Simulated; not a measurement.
YbTi₂Ge₂ single point

Input file of the program:

```yaml
crystal:
  lattice:
    - [0.0, 4.18929327, 0.0]
    - [4.18929327, 0.0, 0.0]
    - [2.09464664, 2.09464664, -4.97268089]
  atoms:
    - { symbol: Ge, position: [0.375, 0.375, 0.25] }
    - { symbol: Ge, position: [0.625, 0.625, 0.75] }
    - { symbol: Yb, position: [0.0, 0.0, 0.0] }
    - { symbol: Ti, position: [0.75, 0.25, 0.5] }
    - { symbol: Ti, position: [0.25, 0.75, 0.5] }
  symmetry: { detect: false, time_reversal: true }
kpoints:
  mp_grid: { grid: [6, 6, 6], shift: [0, 0, 0] }
  band_path:
    path:
      - [0.0, 0.0, 0.0]
      - [0.5, 0.5, 0.5]
      - [0.5, 0.5, 0.25]
      - [0.0, 0.5, 0.0]
      - [0.0, 0.0, 0.0]
      - [0.0, 0.0, -0.5]
      - [0.0, 0.41128228, -0.29435886]
      - [0.0, 0.58871772, 0.29435886]
      - [0.0, 0.0, 0.0]
      - [0.5, 0.5, 0.5]
      - [0.41128228, 0.58871772, 0.5]
    npoints: 6
magnetization:
  spin_polarized: true
scf:
  occupations: { method: fermi_dirac }
  lower_state_search: "off"
  max_iter: 200
hamiltonian:
  pseudopotentials: { kind: paw }
  xc: pbe
basis:
  ecutwfc: 420
  fft_grid_basis: typed
output:
  forces: true
  stress: true
  eigenvalues: true
  bader: true
  populations: true
  elf: true
  write_potential: true
  volumetric_format: npy
  dos:
    e_range: [-12, 8]
    de: 0.05
    projected: { site_lists: { Ge: [Ge], Ti: [Ti], Yb: [Yb] } }
checkpoint:
  read: saved_state
```

The saved state is an earlier solution for the same cell, perhaps on another mesh. The state carries no moments; the state need not be the lowest.

Excerpt of what it printed:

```
Yb: projections on atomic orbitals take those of the free atom [Kr 4d10] 4f14 5s2 5p6 5d0 6s2, of charge +0.00 (hamiltonian.pseudopotentials.projection_atoms); the dataset's partial waves leave at most 1.5e-4 of an orbital's norm unspanned inside its sphere
Pseudopotentials: kind: paw
Pseudopotential: Ge, paw, valence charge 14, recommended cutoff 420 eV (normal), Ge.paw
Pseudopotential: Yb, paw, valence charge 24, recommended cutoff 420 eV (normal), Yb.paw
Pseudopotential: Ti, paw, valence charge 12, recommended cutoff 420 eV (normal), Ti.paw
Functional definition: PBE
  exchange = pbe_x(kappa = kappa, mu = beta*pi^2/3)
  correlation = pbe_c(beta = beta)
Crystal: 5 atoms, lattice volume = 87.271 Å³
Basis set: ecut = 420 eV, 1669 PW (Γ), exchange–correlation on 60×60×80 points (8 copies of the dense FFT grid, shifted against one another)
Bands: 46, of which v1, the nominal top of the filled ones, is band 38 counted from 1 (37 counted from 0)
Symmetry: 1 space group operations
k-points: 112 of 216 (time reversal used)
Initial density: read from a saved state, or passed on in memory by an earlier SCF of this step, an earlier step, the calling program or the single point that the run made first
Functional: x = pbe(κ = 0.804, μ = 0.2195), c = pbe(β = 0.0667)
SCF iter   1: F=—  Δρ=1.46e-3  dr2=8.13e-4  dr2_m=0.00e0  M=0.000 μB ∫|m|=0.000 μB
SCF iter   2: F=—  Δρ=1.76e-3  dr2=8.23e-3  dr2_m=0.00e0  M=0.000 μB ∫|m|=0.000 μB  recentre
SCF iter   3: F=—  Δρ=1.34e-3  dr2=1.41e-3  dr2_m=0.00e0  M=0.000 μB ∫|m|=0.000 μB
SCF iter   4: F=—  Δρ=1.15e-3  dr2=3.72e-4  dr2_m=0.00e0  M=0.000 μB ∫|m|=0.000 μB
SCF iter   5: F=—  Δρ=9.25e-4  dr2=2.47e-4  dr2_m=0.00e0  M=0.000 μB ∫|m|=0.000 μB
SCF iter   6: F=—  Δρ=2.20e-4  dr2=4.42e-5  dr2_m=0.00e0  M=0.000 μB ∫|m|=0.000 μB
SCF iter   7: F=—  Δρ=7.37e-5  dr2=2.37e-5  dr2_m=0.00e0  M=0.000 μB ∫|m|=0.000 μB
SCF iter   8: F=—  Δρ=1.53e-4  dr2=9.32e-5  dr2_m=0.00e0  M=0.000 μB ∫|m|=0.000 μB  recentre
SCF iter   9: F=—  Δρ=2.67e-5  dr2=2.00e-6  dr2_m=0.00e0  M=0.000 μB ∫|m|=0.000 μB
SCF iter  10: F=—  Δρ=1.14e-5  dr2=3.71e-7  dr2_m=0.00e0  M=0.000 μB ∫|m|=0.000 μB
SCF iter  11: F=—  Δρ=1.36e-5  dr2=6.94e-7  dr2_m=0.00e0  M=0.000 μB ∫|m|=0.000 μB
SCF iter  12: F=-27385.8391 eV  Δρ=4.12e-6  dr2=7.20e-8  dr2_m=0.00e0  M=0.000 μB ∫|m|=0.000 μB
Magnetization: 0.0000 μB (38.0000 up, 38.0000 down)
Absolute magnetization: 0.0000 μB (∫|ρ↑−ρ↓|)
Spin contamination: 0.0000 ħ² per cell (⟨S²⟩ above its minimum at these occupations)
Per-site moments (μB) at R_I (Å): [(0.0, 1.0048), (0.0, 1.0048), (0.0, 1.3252), (0.0, 1.0048), (0.0, 1.0048)]
Free energy (F): -27385.8391 eV
Harris-Foulkes:  -27385.8391 eV  (|F-HF|=1.05e-7)
Internal energy: -27385.6433 eV  (E = F + TS)
E sigma→0 (E₀):  -27385.7412 eV
Entropy (-TS):   -0.1959 eV (-39.175 meV/atom)
Fermi energy:    14.5988 eV
--- Per-component energies (eV) ---
  E_band       = -300.5664
  E_kinetic    = 1145.7001
  E_local      = -11213.7227  (includes V_loc(G=0)·N_el)
  E_nonlocal   = 1392.7621
  E_hartree    = 4903.3985
  E_xc         = -520.2120
  E_vxc        = -590.9674  (∫ρ·V_xc dr)
  E_paw        = -13482.9370  (= ΣΔE_a)
  E_vpaw       = -841.1563  (= ΣTr[D̂ρ^β])
  E_aug_tail   = 0.0009  (compensation charges beyond the density's cutoff)
  E_ewald      = -9610.6332
  E_smearing   = -0.1959  (= −TS)
--- Stress (GPa, compression-positive) ---
       16.1256       0.0000       0.0000
        0.0000      16.1256       0.0000
        0.0000       0.0000      28.4592
  P = ⅓ Tr σ = 20.2368 GPa (202.368 kbar)
--- Löwdin populations: 5 sites ---
  site symbol       q [e]    m [muB]
     0     Ge     14.4106     0.0000
     1     Ge     14.4106     0.0000
     2     Yb     24.1518     0.0000
     3     Ti     11.4043     0.0000
     4     Ti     11.4043     0.0000
  spilling = 0.0029 (of n_electrons = 76.0000)
--- Bader charges: 5 sites ---
  site symbol  charge [e]  shift [e]    m [muB]
     0     Ge     -1.6071     0.0010     0.0000
     1     Ge     -1.6071     0.0010     0.0000
     2     Yb      1.2832     0.0000     0.0000
     3     Ti      0.9655     0.0010     0.0000
     4     Ti      0.9655     0.0010     0.0000
```

Origin: a known structure type with other elements, at an estimated volume, so it need not be a known compound. Caveats: the input typed no starting moments; atoms or cell far from equilibrium; f levels without a U or exact exchange are poorly placed.

Timing: the run behind this (5 atoms in its input) needed 2.7 min (wall time) on one thread (processor not recorded). The program was a development build.
